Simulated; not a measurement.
Input

```yaml
crystal:
  lattice:
    - [-1.3498227879, 1.3498227879, 1.3498227879]
    - [1.3498227879, -1.3498227879, 1.3498227879]
    - [1.3498227879, 1.3498227879, -1.3498227879]
  atoms:
    - { symbol: Fe, position: [0.0, 0.0, 0.0] }
hamiltonian:
  xc: lda
  pseudopotentials:
    kind: paw
    paw:
      Fe: "pseudopotentials/Fe.paw"
basis:
  ecutwfc: 420
  fft_grid_basis: typed
kpoints:
  mp_grid: { grid: [16, 16, 16], shift: [0, 0, 0] }
magnetization:
  spin_polarized: false
scf:
  occupations: { method: methfessel_paxton, width: 0.01 }
  lower_state_search: "off"
output:
  stress: true
  write_density: true
  write_potential: true
  elf: true
  volumetric_format: npy
```

Terminal output

```
Warning: the record states the generating functional pbe (its physics header spells it `PBE`), which answers neither for hamiltonian.xc's functional nor for the lda family's — results may be inconsistent (PPs are generated against a specific XC)
Engine: dft, aarch64-unknown-linux-gnu
Pseudopotentials: kind: paw
Pseudopotential: Fe, paw, valence charge 16, recommended cutoff 420 eV (normal) 
Functional definition: SPW92
  exchange = slater_x
  correlation = pw_c
Crystal: 1 atoms, lattice volume = 9.838 Å³
Basis set: ecut = 420 eV, 201 PW (Γ)
Bands: 12, of which v1, the nominal top of the filled ones, is band 8 counted from 1 (7 counted from 0)
Symmetry: 48 space group operations
Space group: Im-3m (ITA 229), of the structure as read, at distance tolerance 2.1e-5 Å
k-points: 145 of 4096
Non-local potential: Fe, projectors of the file, l = 0: 3, l = 1: 2, l = 2: 3, l = 3: 1
PAW form: soft (Blöchl's): semilocal exchange-correlation on the pseudo side does not see the compensation charge
PAW frozen core: Fe, regenerated for the run's functional, and the local potential with it (the file was generated under x = pbe(κ = 0.804, μ = 0.2195149727645171), c = pbe(β = 0.06672455060314922))
PAW one-centre angular grid: Fe, 590 points (default); XC on 64 Gauss nodes
Initial density: superposition of atomic densities (neutral atoms: chi_scale 0, normalization atom), corrected by the library's trained network
Initial wavefunctions: pseudopotential atomic-orbital guess
Functional: x = slater, c = lda
SCF iter   1: F=—  HF=-4419.662655 eV  |F-HF|=—  |Δ(HF+E_count)|=         —  Δρ=2.16e-2  dr2=2.19e-2  ethr=1.77e-3  ⟨swp⟩=5.7  Hψ=9387  notcnv=0
SCF iter   2: F=—  HF=-4419.658096 eV  |F-HF|=—  |Δ(HF+E_count)|=   4.56e-3  S|Δr|=    0.00e0  Δρ=3.33e-3  dr2=3.14e-4  ethr=1.37e-4  ⟨swp⟩=2.8  Hψ=3782  notcnv=0  defer=31
SCF iter   3: F=—  HF=-4419.658353 eV  |F-HF|=—  |Δ(HF+E_count)|=   2.57e-4  S|Δr|=    0.00e0  Δρ=1.18e-3  dr2=3.76e-5  ethr=1.96e-6  ⟨swp⟩=2.3  Hψ=3312  notcnv=0  defer=31
SCF iter   4: F=—  HF=-4419.658408 eV  |F-HF|=—  |Δ(HF+E_count)|=   5.49e-5  S|Δr|=    0.00e0  Δρ=6.27e-5  dr2=2.30e-7  ethr=2.35e-7  ⟨swp⟩=2.0  Hψ=3105  notcnv=0  defer=31
SCF iter   5: F=-4419.658408 eV  HF=-4419.658408 eV  |F-HF|=3.13e-10  |Δ(HF+E_count)|=   9.20e-9  S|Δr|=    0.00e0  Δρ=7.65e-6  dr2=2.97e-9  ethr=6.25e-10  ⟨swp⟩=9.5  Hψ=12250  notcnv=0
SCF 1 converged in 5 iterations: F = -4419.658408 eV  dr2 = 2.97e-9
SCF converged after 5 iterations
Stability not checked: this state was not tested for a lower state beside it, because cold or Methfessel-Paxton smearing, or corrected tetrahedra, fill the levels in a way that the test cannot read (fill_not_monotonic; see scf.lower_state_search)
Free energy (F): -4419.658408 eV
Harris-Foulkes:  -4419.658408 eV  (|F-HF|=3.13e-10)
Internal energy: -4419.658382 eV  (E = F + TS)
E sigma→0 (E₀):  -4419.658401 eV
Entropy (-TS):   -0.000026 eV (-0.026 meV/atom)
Fermi energy:    21.750970 eV
--- Per-component energies (eV) ---
  E_band       = -164.145414
  E_kinetic    = 356.834216
  E_local      = -1886.616592  (includes V_loc(G=0)·N_el)
  E_nonlocal   = 218.663079
  E_hartree    = 798.462029
  E_xc         = -119.175340
  E_vxc        = -154.266756  (∫ρ·V_xc dr)
  E_paw        = -1303.579867  (= ΣΔE_a)
  E_vpaw       = -295.681137  (= ΣTr[D̂ρ^β])
  E_aug_tail   = 0.000917  (compensation charges beyond the density's cutoff)
  E_ewald      = -2484.648359
  E_core_change = 0.401536  (= ΣΔE_core)
  E_smearing   = -0.000026  (= −TS)
  E_closure    = 0.000000  (closes the sum)
  Σ components = -4419.658408   (vs F -4419.658408, Δ=0.00e0)
--- Stress (GPa, compression-positive) ---
       -1.093578       0.000000       0.000000
        0.000000      -1.093578       0.000000
       -0.000000      -0.000000      -1.093578
  P = ⅓ Tr σ = -1.0936 GPa (-10.936 kbar)
--- Band table (eV; the first three rows and the last of 145) ---
  k-point 0: bands = ["-64.8438", "-30.8715", "-30.8715", "-30.8715", "12.4023", "19.7607", "19.7607", "19.7607", "21.6745", "21.6745", "47.2819", "47.2819"]
  k-point 1: bands = ["-64.8380", "-30.8996", "-30.8804", "-30.8716", "12.5859", "19.7004", "19.7532", "19.8725", "21.6100", "21.6793", "46.5095", "47.1378"]
  k-point 2: bands = ["-64.8212", "-30.9792", "-30.9057", "-30.8718", "13.1197", "19.5311", "19.7107", "20.1978", "21.4677", "21.6953", "44.6100", "46.5423"]
  k-point 144: bands = ["-64.5800", "-31.3726", "-31.3726", "-31.3726", "16.5657", "16.5657", "22.9255", "22.9255", "22.9255", "32.6878", "32.6878", "32.6878"]
```

Command:

```sh
dft run input.yaml --threads 2 --pin off --max-ram 5120MiB --backend cpu --events-out ev --progress --plain --runs-dir out
```

On 2 threads of Arm Neoverse V2 (shared host) this took about 0.87 s of wall time and 1.5 s of CPU time, with 0.27 GiB at the peak.
